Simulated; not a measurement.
Level of theory: DFT PBE, scalar-relativistic, plane waves, PAW. All cells share a 420 eV cutoff and Γ-centred k meshes spaced at most about 0.3 Å⁻¹ (2π included). No spin polarisation in the final relaxations.

These are static total energies at zero pressure.

Two forms of Al₂GaN₃ were relaxed alike.

A.

```cif
data_structure
_symmetry_space_group_name_H-M 'I4/mmm'
_symmetry_Int_Tables_number 139
_cell_length_a 2.9269
_cell_length_b 2.9269
_cell_length_c 12.4373
_cell_angle_alpha 90.000
_cell_angle_beta 90.000
_cell_angle_gamma 90.000
_cell_volume 106.55
loop_
_atom_site_label
_atom_site_type_symbol
_atom_site_symmetry_multiplicity
_atom_site_Wyckoff_symbol
_atom_site_fract_x
_atom_site_fract_y
_atom_site_fract_z
_atom_site_occupancy
Al1 Al 4 e 0.50000 0.50000 0.33228 1
Ga1 Ga 2 b 0.50000 0.50000 0.00000 1
N1 N 4 e 0.50000 0.50000 0.16961 1
N2 N 2 a 0.00000 0.00000 0.00000 1
```

B.

```cif
data_structure
_symmetry_space_group_name_H-M 'P-3m1'
_symmetry_Int_Tables_number 164
_cell_length_a 2.9254
_cell_length_b 2.9254
_cell_length_c 7.1730
_cell_angle_alpha 90.000
_cell_angle_beta 90.000
_cell_angle_gamma 120.000
_cell_volume 53.16
loop_
_atom_site_label
_atom_site_type_symbol
_atom_site_symmetry_multiplicity
_atom_site_Wyckoff_symbol
_atom_site_fract_x
_atom_site_fract_y
_atom_site_fract_z
_atom_site_occupancy
Al1 Al 2 d 0.33333 0.66667 0.66346 1
Ga1 Ga 1 a 0.00000 0.00000 0.00000 1
N1 N 2 d 0.66667 0.33333 0.82399 1
N2 N 1 b 0.00000 0.00000 0.50000 1
```

Task: Which placement of the atoms is lower in energy, and by how much?

Result: B is lower, by 8 meV/atom. The two share one framework of sites and differ in which element sits where. A has Al and Ga ordered on rock salt sites, space group I4/mmm (No. 139), 8.9 Å³/atom and a gap of 2.47 eV on its mesh; B has Al and Ga ordered on rock salt sites, space group P-3m1 (No. 164), 8.9 Å³/atom and a gap of 2.71 eV. Counting N atoms around Al and Ga (those within 1.25 times the shortest such distance or 1.15 times the sum of covalent radii), A and B both have Al 6, Ga 6. In A, Al has 6 N at 2.02–2.09 Å; around Ga lie 6 N at 2.07–2.11 Å; N on a site of symmetry 4mm is surrounded by 5 Al at 2.02–2.07 Å and 1 Ga at 2.11 Å; 1 more site not described. In B, Al has 6 N at 2.04–2.06 Å; around Ga lie 6 N at 2.11 Å; around N on a site of symmetry 3m lie 3 Al at 2.04 Å and 3 Ga at 2.11 Å; 1 more site not described. Both come from invented guesses.

Kohn–Sham gaps at this level usually fall short of measured ones. Cells relaxed within their symmetry can be saddle points.

Time and hardware: of two of the runs behind this (PBE cell relaxation; inputs of 6 atoms), the shorter took 9.9 s of wall time and the longer 19 s, on one thread of Intel Xeon 6975P-C (Granite Rapids). Launch command: `dft run input.yaml --threads 1 --pin off --max-ram 2560MiB --backend cpu --events-out ev --progress --plain --runs-dir out`. The hosts were shared with other jobs. The program was a development build.
